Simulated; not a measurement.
Energy ranking of Be2ZnO3 structures

Method: DFT PBE, scalar-relativistic, plane waves, PAW. All cells share a 420 eV cutoff and Γ-centred k meshes spaced at most about 0.3 Å⁻¹ (2π included). No spin polarisation.

The zero of energy is the elements' standard structures at the same level (O₂ as a molecule); no fitted shifts are applied.

All energies are static (0 K, no zero-point motion). Only the structures computed here compete, so a lower one can exist. Kohn–Sham gaps at this level usually fall short of measured ones.

Invented guesses were relaxed alike, and ends that match in structure were merged. ΔE counts from the first row. Coordination counts O atoms around Be and Zn (those within 1.25 times the shortest such distance or 1.15 times the sum of covalent radii; a plus sign parts nearer from farther groups; a slash parts the counts of unlike sites). The ends were matched against large subsets of the Crystallography Open Database and the Materials Project, so a missing match doesn't prove that a structure is unreported.

```csv
#,reached from,type and space group,atoms,Å³/atom,coordination,ΔE (meV/atom),gap on mesh (eV),in databases
1,a cell proposed by chemical analogy,Cmc2_1 (No. 36),12,8.4,"Be 4, Zn 4",0,3.75,no match
2,a cell proposed by chemical analogy,Imm2 (No. 44),6,8.5,"Be 4, Zn 4",34,3.19,no match
3,a cell proposed by chemical analogy,Cc (No. 9),12,8.5,"Be 4, Zn 4",43,3.55,no match
4,a cell proposed by chemical analogy,I-4m2 (No. 119),6,8.5,"Be 4, Zn 4",66,3.08,no match
5,Be and Zn ordered on wurtzite sites,P6_3mc (No. 186),12,8.6,"Be 4, Zn 4",120,2.46,no match
6,a cell proposed by chemical analogy,P3m1 (No. 156),6,8.6,"Be 1+3/4, Zn 4",125,2.44,no match
7,Be and Zn ordered on rock salt sites,P-3m1 (No. 164),6,7.4,"Be 6, Zn 6",478,3.52,no match
8,Be and Zn ordered on rock salt sites,I4/mmm (No. 139),6,7.9,"Be 1+4, Zn 6",553,2.45,no match
```

The lowest: Space group Cmc2_1 (No. 36), orthorhombic, a = 8.720 Å, b = 5.012 Å, c = 4.634 Å. Be has 4 O at 1.66–1.68 Å; around Zn lie 4 O at 1.99–2.02 Å; O on a site of symmetry 1 is surrounded by 3 Be at 1.66–1.68 Å and 1 Zn at 1.99 Å; around O on a site of symmetry m lie 2 Be at 1.67 Å and 2 Zn at 2.01–2.02 Å. Its energy over the elements is −2.271 eV/atom. A negative formation energy is needed for stability but isn't enough: competing phases decide. An observed structure of this formula, if there is one, may be missing.

```
Be Zn O
1.0
     4.36012   -2.50590    0.00000
     4.36012    2.50590    0.00000
     0.00000    0.00000    4.63356
Be Zn O
4 2 6
Direct
  0.51373 0.83389 0.00494
  0.83389 0.51373 0.50494
  0.16611 0.48627 0.00494
  0.48627 0.16611 0.50494
  0.18000 0.82000 0.49559
  0.82000 0.18000 0.99559
  0.54856 0.83575 0.36468
  0.16425 0.45144 0.36468
  0.78386 0.21614 0.42947
  0.83575 0.54856 0.86468
  0.45144 0.16425 0.86468
  0.21614 0.78386 0.92947
```

The second: Space group Imm2 (No. 44), orthorhombic, a = 2.839 Å, b = 8.648 Å, c = 4.135 Å. Be is surrounded by 4 O at 1.65–1.70 Å; Zn has 4 O at 1.97–1.98 Å; around O on a site of symmetry m lie 3 Be at 1.66–1.70 Å and 1 Zn at 1.98 Å; O on a site of symmetry mm2 has 2 Be at 1.65 Å and 2 Zn at 1.97 Å. Counting O atoms around Be and Zn, the first and the second both have Be 4, Zn 4. Shaken at random and relaxed again, row 7 falls into row 4, 0.41 eV/atom lower, so it is a saddle point or a shallow minimum. Cells without such a test can be saddle points. Some types were kept out of the candidates beforehand, so the set may lack a known form.
